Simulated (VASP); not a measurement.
# BP: spectrum averaged over shifted meshes

BP, F-43m (no. 216), 2 atoms in the cell. PBE, BSE with a model dielectric function, averaged over shifted meshes; PAW potentials P_GW, B_GW (PBE set).

Shifts along each reciprocal axis: 3; k mesh of the G0W0 step: 4 × 4 × 4.

## Input

INCAR.step1:
```
SYSTEM = BP
PREC = Accurate
ENCUT = 320
ISMEAR = 0
SIGMA = 0.02
EDIFF = 1E-8
LASPH = .True.
KPAR = 4
LWAVE = .False.
LCHARG = .False.
LEPSILON = .True.
LRPA = .True.
```

INCAR.step2, as INCAR.step1 but for:
```
- LWAVE = .False.
- LEPSILON = .True.
- LRPA = .True.
+ LWAVE = .True.
```

INCAR.step3, as INCAR.step2 but for:
```
- EDIFF = 1E-8
+ EDIFF = 1E-7
+ ALGO = Exact
+ NELM = 1
+ LOPTICS = .True.
+ ISTART = 1
+ NBANDS = 64
+ NEDOS = 2000
```

INCAR.step4:
```
SYSTEM = BP
PREC = Accurate
ENCUT = 320
ISMEAR = 0
SIGMA = 0.02
LASPH = .True.
KPAR = 4
LWAVE = .True.
LCHARG = .False.
ALGO = EVGW0
NELMGW = 1
ISTART = 1
NBANDS = 64
ENCUTGW = 120
NOMEGA = 96
OMEGAMAX = 30
NBANDSGW = 20
PRECFOCK = Fast
```

INCAR.step5:
```
SYSTEM = BP
PREC = Accurate
ENCUT = 320
ISMEAR = 0
SIGMA = 0.02
EDIFF = 1E-7
LASPH = .True.
KPAR = 4
LWAVE = .True.
LCHARG = .False.
LOPTICS = .True.
LPEAD = .False.
ISYM = -1
NBANDS = 16
```

INCAR.step6:
```
SYSTEM = BP
PREC = Accurate
ENCUT = 320
ISMEAR = 0
SIGMA = 0.02
EDIFF = 1E-7
LASPH = .True.
KPAR = 4
LWAVE = .False.
LCHARG = .False.
ALGO = TDHF
NBANDS = 16
NBANDSO = 4
NBANDSV = 4
IBSE = 3
LHARTREE = .True.
LADDER = .True.
LFXC = .False.
LHFCALC = .True.
LMODELHF = .True.
AEXX = 0.1145
HFSCREEN = 1.29
SCISSOR = 0.569
ENCUTGW = 120
PRECFOCK = Fast
ANTIRES = 0
OMEGAMAX = 25
CSHIFT = 0.15
NOMEGA = 1000
ISTART = 1
ISYM = -1
BSEPREC = High
```

KPOINTS.step1:
```
k-points
0
Gamma
  10 10 10
```

KPOINTS.step2:
```
k-points
0
Gamma
  4 4 4
```

KPOINTS.step5:
```
Shifted mesh
0
Gamma
  6 6 6
  0.000000 0.000000 0.000000
```

KPOINTS.step7:
```
Shifted mesh
0
Gamma
  6 6 6
  0.333333 0.000000 0.000000
```

KPOINTS.step9:
```
Shifted mesh
0
Gamma
  6 6 6
  0.333333 0.333333 0.000000
```

KPOINTS.step11:
```
Shifted mesh
0
Gamma
  6 6 6
  -0.333333 0.333333 0.000000
```

POSCAR:
```
BP
1.0
    0.0000000000      2.2690000000      2.2690000000
    2.2690000000      0.0000000000      2.2690000000
    2.2690000000      2.2690000000      0.0000000000
P B
1 1
Direct
    0.7500000000      0.7500000000      0.7500000000
    0.0000000000      0.0000000000      0.0000000000
```

Commands (each step's output is kept before the next begins):
```
cat potpaw_PBE.64/P_GW/POTCAR potpaw_PBE.64/B_GW/POTCAR > POTCAR
cp INCAR.step1 INCAR
cp KPOINTS.step1 KPOINTS
mpirun -np 4 vasp_std > vasp.out
rm WAVECAR CHG
cp INCAR.step2 INCAR
cp KPOINTS.step2 KPOINTS
mpirun -np 4 vasp_std > vasp.out
cp INCAR.step3 INCAR
mpirun -np 4 vasp_std > vasp.out
cp INCAR.step4 INCAR
mpirun -np 4 vasp_std > vasp.out
rm W*.tmp WAVECAR CHG WAVEDER
cp INCAR.step5 INCAR
cp KPOINTS.step5 KPOINTS
mpirun -np 4 vasp_std > vasp.out
cp INCAR.step6 INCAR
mpirun -np 4 vasp_std > vasp.out
rm WAVECAR CHG WAVEDER
cp INCAR.step5 INCAR
cp KPOINTS.step7 KPOINTS
mpirun -np 4 vasp_std > vasp.out
cp INCAR.step6 INCAR
mpirun -np 4 vasp_std > vasp.out
rm WAVECAR CHG WAVEDER
cp INCAR.step5 INCAR
cp KPOINTS.step9 KPOINTS
mpirun -np 4 vasp_std > vasp.out
cp INCAR.step6 INCAR
mpirun -np 4 vasp_std > vasp.out
rm WAVECAR CHG WAVEDER
cp INCAR.step5 INCAR
cp KPOINTS.step11 KPOINTS
mpirun -np 4 vasp_std > vasp.out
cp INCAR.step6 INCAR
mpirun -np 4 vasp_std > vasp.out
```

## Result

- ε at zero frequency, electronic: 9.51
- Refractive index at 633 nm: 3.27

One row for each shifted mesh, with its weight in the average:

| Settings | Weight | ε at zero frequency | Mean energy of the absorption, weighted by Im ε (eV) | Time (s) |
|---|---|---|---|---|
| shift 0/3 0/3 0/3 | 1 | 10.73 | 6.37 | 10 |
| shift 1/3 0/3 0/3 | 8 | 9.79 | 6.58 | 11 |
| shift 1/3 1/3 0/3 | 6 | 9.51 | 6.65 | 12 |
| shift -1/3 1/3 0/3 | 12 | 9.22 | 6.72 | 13 |

Dielectric function, mean of the diagonal:

| Energy (eV) | Real part | Imaginary part |
|---|---|---|
| 0.5 | 9.57 | 0.04 |
| 1.5 | 10.15 | 0.14 |
| 2.5 | 11.64 | 0.34 |
| 3.5 | 15.87 | 1.40 |
| 4.5 | 18.27 | 10.01 |
| 5.5 | 17.16 | 27.37 |
| 6.5 | -16.04 | 17.46 |
| 7.5 | -6.13 | 8.08 |
| 8.5 | -5.58 | 4.40 |
| 9.5 | -4.30 | 3.62 |
| 10.5 | -3.52 | 1.97 |
| 11.5 | -2.57 | 1.33 |
| 12.5 | -2.12 | 0.94 |
| 13.5 | -1.48 | 0.61 |
| 14.5 | -1.21 | 0.43 |
| 15.5 | -0.79 | 0.36 |
| 16.5 | -0.63 | 0.24 |
| 17.5 | -0.38 | 0.23 |
| 18.5 | -0.23 | 0.16 |
| 19.5 | -0.13 | 0.14 |

The mean energy covers the spectrum up to 20 eV.

AEXX = 0.1145 is one over the ε of the first step (8.7), and HFSCREEN = 1.29 comes from the density of valence electrons; SCISSOR = 0.569 eV is the gap of the G0W0 step less the Kohn-Sham gap.

Limits: The scissor comes from a small G0W0 step, so absolute energies aren't converged; the pairs hold 4 valence and 4 conduction bands, and what lies beyond is missing from ε; SCISSOR follows the smallest gap; the direct gap's correction is 0.84 eV, so direct excitations lie about 0.3 eV too low.

VASP 6.6.1 took 96 s on 4 cores (Intel Xeon 6975P-C (Granite Rapids)), a shared host.
